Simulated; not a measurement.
Level of theory: DFT PBE, scalar-relativistic, plane waves, PAW. Settings: cutoff 420 eV, Γ-centred meshes spaced at most about 0.3 Å⁻¹, and about 0.25 Å⁻¹ or finer for metals (2π included), Gaussian smearing. No spin polarisation.

All energies are static (0 K, no zero-point motion).

Question: Order these relaxed structures of Ga₂PdS₃ by energy, lowest first, with the energy over the lowest of them.
A.

```
CELL_PARAMETERS angstrom
4.58809 0.00000 0.00000
-2.29404 3.97340 0.00000
0.00000 0.00000 9.10079
ATOMIC_POSITIONS crystal
Ga 0.33333 0.66667 0.00000
Ga 0.66667 0.33333 0.00000
Pd 0.00000 0.00000 0.00000
S 0.00000 0.00000 0.26952
S 0.00000 0.00000 0.73048
S 0.00000 0.00000 0.50000
```

B.

```
CELL_PARAMETERS angstrom
5.01366 0.00000 0.00000
-2.50683 4.34196 0.00000
0.00000 0.00000 8.10118
ATOMIC_POSITIONS crystal
Ga 0.00000 0.00000 0.79554
Ga 0.00000 0.00000 0.20446
Pd 0.00000 0.00000 0.50000
S 0.50000 0.00000 0.00000
S 0.00000 0.50000 0.00000
S 0.50000 0.50000 0.00000
```

Answer: A (0 meV/atom), B (224 meV/atom). Forms: A P6/mmm; B P6/mmm. Counting S atoms around Ga and Pd (those within 1.25 times the shortest such distance or 1.15 times the sum of covalent radii, 1.27 where that leaves under three; a plus sign parts nearer from farther groups; the shortest distance is added where it exceeds 1.18 times the sum of covalent radii): A has Ga 6 from 3.6 Å, Pd 2; B has Ga 6 from 3.0 Å, Pd 12+12 from 4.8 Å. A holds S–S units of three or more atoms (shortest 2.10 Å); in B the shortest S–S distance is 2.51 Å, near bonding range too. Both come from invented guesses. The lowest form computed isn't among them: it has space group P-4m2 (No. 115), 18.6 Å³/atom and lies 0.47 eV/atom below the best shown. Even the lowest of the cells shown lies +0.26 eV/atom against the elements.

Cells relaxed within their symmetry can be saddle points. Some structure types and database cells were kept out of the candidates from the start, so a known form may be missing.
